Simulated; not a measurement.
## BF2: from a trial structure to a relaxed crystal

Method: DFT PBE, scalar-relativistic, plane waves, PAW. Cutoff 420 eV, Γ-centred k mesh, Gaussian smearing, collinear spin, first started from parallel moments.

The start puts BF2 on the fluorite structure type (Fm-3m, No. 225), with B in place of Ca, at a guessed volume.

```yaml
crystal:
  lattice:
    - [0.00000, 2.79778, 2.79778]
    - [2.79778, 0.00000, 2.79778]
    - [2.79778, 2.79778, 0.00000]
  atoms:
    - { symbol: B, position: [0.00000, 0.00000, 0.00000] }
    - { symbol: F, position: [0.25000, 0.25000, 0.25000] }
    - { symbol: F, position: [0.75000, 0.75000, 0.75000] }
```

Cell and atoms relax at zero pressure; the relaxation can't lower the symmetry of the start. After a coarse first stage the cell is made exact in the group found at 0.06 Å.

Energies over the elements count from the elements' standard structures at the same level (F₂ as a molecule), with no empirical corrections.

(1) Which crystal results?

(2) What are its volume, energy, gap and moment?

Results:

(1) It keeps Fm-3m (No. 225). The result has the fluorite structure. Conventional cell: a = 4.824 Å. B is coordinated by 8 F at 2.09 Å; around F lie 4 B at 2.09 Å and 6 F at 2.41 Å.

```cif
data_structure
_symmetry_space_group_name_H-M 'Fm-3m'
_symmetry_Int_Tables_number 225
_cell_length_a 4.8241
_cell_length_b 4.8241
_cell_length_c 4.8241
_cell_angle_alpha 90.000
_cell_angle_beta 90.000
_cell_angle_gamma 90.000
_cell_volume 112.27
loop_
_atom_site_label
_atom_site_type_symbol
_atom_site_symmetry_multiplicity
_atom_site_Wyckoff_symbol
_atom_site_fract_x
_atom_site_fract_y
_atom_site_fract_z
_atom_site_occupancy
B1 B 4 a 0.00000 0.00000 0.00000 1
F1 F 8 c 0.25000 0.75000 0.75000 1
```

(2) The volume per atom is 9.36 Å³. The density is 2.89 g/cm³ and the energy over the elements is -0.06 eV/atom. The gap on the 16×16×16 mesh is 0 eV (a metal) and the net moment per atom is 0.20 μB. The largest site moment is 0.29 μB.

The final run used a 16×16×16 mesh on its 3-atom cell and 0.10 eV smearing. For metals, differences of a few meV/atom aren't resolved. Symmetry constrained the relaxation, so the result can be a saddle point. The steps took of the order of 50 core-seconds in all.

Cost: 3 runs of about 0.79 core-minutes in all, on Arm Neoverse N1 (shared hosts).